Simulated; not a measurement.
All numbers below come from DFT PBE, scalar-relativistic, plane waves, PAW. All cells share a 420 eV cutoff and Γ-centred k meshes spaced at most about 0.3 Å⁻¹ (about 0.25 or finer for metals, 2π included). No spin polarisation.

Each guess is relaxed in cell and atoms at zero pressure, on a coarse mesh first where it starts far from rest and then on a converged one. The steps can't lower the symmetry of the start, but it can rise. Energies are static (0 K, no zero-point motion).

Two unrelaxed guesses for MgSn2O3:

A.

Space group P6/mmm (No. 191). a = 4.271 Å, b = 4.271 Å, c = 7.252 Å, α = 90.00°, β = 90.00°, γ = 120.00°
```tsv
atom	site	symmetry	x	y	z
Mg	1b	6/mmm	0.0000	0.0000	0.5000
Sn	2d	-6m2	0.3333	0.6667	0.5000
O	2c	-6m2	0.3333	0.6667	0.0000
O	1a	6/mmm	0.0000	0.0000	0.0000
```

B.

Space group P-4m2 (No. 115). a = 4.313 Å, b = 4.313 Å, c = 6.141 Å, α = 90.00°, β = 90.00°, γ = 90.00°
| atom | site | symmetry | x | y | z |
| --- | --- | --- | --- | --- | --- |
| Mg | 1d | -4m2 | 0.0000 | 0.0000 | 0.5000 |
| Sn | 2g | 2mm. | 0.0000 | 0.5000 | 0.2679 |
| O | 1b | -4m2 | 0.5000 | 0.5000 | 0.0000 |
| O | 1a | -4m2 | 0.0000 | 0.0000 | 0.0000 |
| O | 1c | -4m2 | 0.5000 | 0.5000 | 0.5000 |

**Question.** Where do they end, and which end is lower?

**Answer.** B ends lower, by 0.54 eV/atom. A: P6/mmm at 19.1 Å³/atom → P6/mmm at 21.6 Å³/atom; B: P-4m2 at 19.0 Å³/atom → P-4m2 at 18.8 Å³/atom. Counting O atoms around Mg and Sn (those within 1.25 times the shortest such distance or 1.15 times the sum of covalent radii; the shortest distance is added where it is long for a bond), the end of A has Mg 2, Sn 2 and the end of B has Mg 4 from 2.5 Å, Sn 4. End of A. Conventional cell: a = 6.168 Å, c = 3.933 Å. Mg is surrounded by 2 O at 1.97 Å; Sn has 2 O at 1.97 Å; around O on a site of symmetry -6m2 lie 2 Sn at 1.97 Å; 1 more site not described. End of B. Conventional cell: a = 3.513 Å, c = 9.126 Å. Mg has 4 O at 2.48 Å; Sn is surrounded by 4 O at 2.17 Å; O on its first site is surrounded by 4 Sn at 2.17 Å and 4 O at 2.48 Å; 2 more sites not described.

Ends held by symmetry can be saddle points. Neither end is the lowest form computed: that has space group R-3m (No. 166) and lies 0.34 eV/atom below the better end. No dispersion correction is applied, so the spacing and binding between layers, chains or molecules are poorly described (P-4m2, P6/mmm), and this can change margins and order among such cells. Some candidate types were left out of the draw beforehand, so a known form may be missing.
